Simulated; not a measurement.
**Polymorphs of HfZr2Te6**

All numbers below come from an electronic-structure code, DFT PBE, scalar-relativistic, plane waves, PAW. All cells share a 420 eV cutoff and Γ-centred k meshes spaced at most about 0.3 Å⁻¹ (about 0.25 or finer for metals, 2π included). No spin polarisation.

Formation energies are uncorrected and refer to the elements' standard structures at the same level.

All energies are static (0 K, no zero-point motion). Larger cells and other orderings weren't all tried, so the list isn't exhaustive. The k mesh leaves some 4 meV/atom of noise in the energy of each metallic cell. Weakly bound directions are ill-defined at this level, which has no dispersion term (R-3, P-31m, P-3m1), and this can change margins and order among such cells. Spin–orbit coupling, which can matter for Hf and Te, is left out. The reference form of Te is held partly by dispersion forces, which this level lacks.

Invented guesses were relaxed alike, and ends that match in structure were merged. ΔE counts from the first row. Coordination counts Te atoms around Hf and Zr (those within 1.25 times the shortest such distance or 1.15 times the sum of covalent radii). The ends were matched against large subsets of the Crystallography Open Database and the Materials Project, so a missing match doesn't prove that a structure is unreported.

```json
{"#": "1", "reached from": "Zr and Hf ordered on cadmium iodide sites", "type and space group": "R-3 (No. 148)", "atoms": "9", "Å³/atom": "32.5", "coordination": "Hf 6, Zr 6", "ΔE (meV/atom)": "0", "gap on mesh (eV)": "0.00", "in databases": "no match"}
{"#": "2", "reached from": "Zr and Hf ordered on cadmium iodide sites", "type and space group": "P-31m (No. 162)", "atoms": "9", "Å³/atom": "32.5", "coordination": "Hf 6, Zr 6", "ΔE (meV/atom)": "0", "gap on mesh (eV)": "0.00", "in databases": "no match"}
{"#": "3", "reached from": "Zr and Hf ordered on cadmium iodide sites", "type and space group": "P-3m1 (No. 164)", "atoms": "9", "Å³/atom": "32.4", "coordination": "Hf 6, Zr 6", "ΔE (meV/atom)": "0", "gap on mesh (eV)": "0.00", "in databases": "no match"}
```

The first two are tied within the noise. The first: Space group R-3 (No. 148), trigonal, a = 6.894 Å, c = 21.310 Å. Around Zr lie 6 Te at 2.92 Å; Hf has 6 Te at 2.90 Å; around Te lie 1 Hf at 2.90 Å and 2 Zr at 2.92 Å. Its energy over the elements is −0.87 eV/atom. A negative formation energy is needed for stability but isn't enough: competing phases decide. An observed structure of this formula, if there is one, may be missing.

Space group R-3:H (No. 148). a = 6.894 Å, b = 6.894 Å, c = 21.310 Å, α = 90.00°, β = 90.00°, γ = 120.00°
| atom | site | symmetry | x | y | z |
| --- | --- | --- | --- | --- | --- |
| Zr | 6c | 3. | 0.0000 | 0.0000 | 0.3333 |
| Hf | 3a | -3. | 0.0000 | 0.0000 | 0.0000 |
| Te | 18f | 1 | 0.9979 | 0.6645 | 0.2495 |

The second: Space group P-31m (No. 162), trigonal, a = 6.894 Å, c = 7.113 Å. Zr is surrounded by 6 Te at 2.92 Å; Hf has 6 Te at 2.90 Å; Te is surrounded by 1 Hf at 2.90 Å and 2 Zr at 2.92 Å. Counting Te atoms around Hf and Zr, the first and the second both have Hf 6, Zr 6. Cells relaxed within their symmetry can be saddle points.
